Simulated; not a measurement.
# A strain series on Rb2S (antifluorite): biaxial in x and y, z held

Rb2S built on the antifluorite prototype, relaxed with r2SCAN, then strained (biaxial in x and y, z held; changes of length per length, axes as in the cell below) with the atoms relaxed again within the symmetry that is left. Space group Fm-3m (No. 225), cubic; a = 7.769 Å in the conventional setting, 39.08 Å³ an atom. S has 8 Rb at 3.36 Å; Rb has 4 S at 3.36 Å. Spin-unpolarised throughout; all numbers are computed.

```
S Rb
1.0
     0.00000    3.88448    3.88448
     3.88448    0.00000    3.88448
     3.88448    3.88448    0.00000
S Rb
1 2
Direct
  0.00000 0.00000 0.00000
  0.25000 0.25000 0.25000
  0.75000 0.75000 0.75000
```

Gaps are the least over each mesh (PBE 6×6×6, r2SCAN 6×6×6, HSE06 4×4×4 when unstrained) and the special points, which keep their unstrained names; stress is the change from the unstrained cell, compression positive.

```csv
strain (%),"gap, PBE (eV)","gap, r2SCAN (eV)","gap, HSE06 (eV)","edges, HSE06","in-plane stress, r2SCAN (GPa)","energy rise, r2SCAN (meV/atom)"
-4.31,2.185,2.528,3.110,X → Γ,+2.13,20.6
-1.58,2.076,2.420,2.986,X → Γ,+0.70,2.7
0.0,2.015,2.361,2.917,X → Γ,0.00,0.0
+3.63,1.841,2.194,2.721,X → Γ,-1.29,12.2
```

Task: Estimate the row for a strain of -2.45 %.

Result:
```csv
strain (%),"gap, PBE (eV)","gap, r2SCAN (eV)","gap, HSE06 (eV)","edges, HSE06","in-plane stress, r2SCAN (GPa)","energy rise, r2SCAN (meV/atom)"
-2.45,2.110,2.454,3.025,X → Γ,+1.12,6.5
```

Between zero and the nearest strains the slope of the HSE06 gap against strain is -0.044 eV per percent for negative and -0.054 for positive strain.

The meshes of the hybrids are coarse, so their gaps aren't converged to the digits shown.

Run times: 18 timed runs behind this (inputs of 3 atoms) took 1.2 to 62 s of wall time each (median 5.2 s), on 2 to 4 threads of Arm Neoverse N1 or Intel Xeon Platinum 8375C (Ice Lake), where recorded. Of these: PBE single point (4 runs), 1.2 to 2.3 s each on 4 threads; r2SCAN single point (5 runs), 2.7 to 5.7 s each on 2 to 4 threads; PBE relaxation, 5.7 s on 2 threads; HSE06 single point (5 runs), 22 to 62 s each on 2 to 4 threads. Each time covers all that its run computed. Some hosts were shared, so the times are rough. The program was a development build.
